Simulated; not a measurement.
An ordered 4-atom cell of ZnCdS₂ on the zincblende lattice (P-4m2), relaxed with r2SCAN, was run under altered settings. All numbers are computed, without spin polarisation but where a row says otherwise.

```yaml
crystal:
  lattice:
    - [3.95840, 0.00000, 0.00000]
    - [0.00000, 3.95840, 0.00000]
    - [0.00000, 0.00000, 5.70111]
  atoms:
    - { symbol: Zn, position: [0.00000, 0.00000, 0.00000] }
    - { symbol: S, position: [0.00000, 0.50000, 0.22405] }
    - { symbol: Cd, position: [0.50000, 0.50000, 0.50000] }
    - { symbol: S, position: [0.50000, 0.00000, 0.77595] }
```

The base run's other keys:
```yaml
kpoints:
  mp_grid: { grid: [4, 4, 2] }
hamiltonian:
  xc: hse06
  pseudopotentials: { paw: { folder: soft_1 } }
scf:
  occupations: { method: fixed }
  n_extra_bands: 5
```

It takes 20 iterations with 1763 plane waves at 420 eV and 12 k points, and leaves a mean stress of +0.79 GPa. The gap over this mesh is 2.548 eV. It ran on 4 threads of Arm Neoverse N1, with other jobs on the host.

Outcomes, with energy and stress as changes against the base:

| setting | outcome | ΔF (meV/atom) | Δ mean stress (GPa) | gap on the mesh (eV) | iterations | wall time |
| --- | --- | --- | --- | --- | --- | --- |
| PBE hybrid, exx coeff 0.05, omega 0.2078 1/Å | converged | – | +0.8 | 1.650 | 13 | 22 s |
| PBE hybrid, exx coeff 0.1, omega 0.3 1/Å | converged | – | +0.6 | 1.792 | 16 | 23 s |
| scf.exx.max_outer_iter: 2 | converged | 0.0 | 0.0 | 2.548 | 22 | 25 s |
| scf.occupations: cold 0.001 | converged | 0.0 | 0.0 | 2.548 | 18 | 25 s |

A dash marks a value that wasn't obtained or can't be compared. Stress is positive in compression. The base took 27 s. The base's mesh is coarse for a hybrid, so its own values aren't converged.

- PBE hybrid, exx coeff 0.05, omega 0.2078 1/Å. That is 5 % exact exchange, screened with ω = 0.2078 1/Å, against HSE06's 25 % screened at 0.208 1/Å. The mean stress moves by +0.8 GPa and the gap on the mesh by -0.898 eV (to 1.650). Totals of different functionals aren't comparable.
- PBE hybrid, exx coeff 0.1, omega 0.3 1/Å. That is 10 % exact exchange, screened with ω = 0.3 1/Å, against HSE06's 25 % screened at 0.208 1/Å. The mean stress moves by +0.6 GPa and the gap on the mesh by -0.756 eV (to 1.792). Totals of different functionals aren't comparable.

Within 1 meV an atom, 0.1 GPa and 0.005 eV of the base stay: scf.exx.max_outer_iter: 2; scf.occupations: cold 0.001.

Spin-orbit coupling is left out.

The program warns that its thresholds are loose for a hybrid's stress.

The meshes of the hybrids are coarse, so their gaps aren't converged to the digits shown.

The PAW potentials are those of the set soft_1; totals can't be set beside those of other sets.
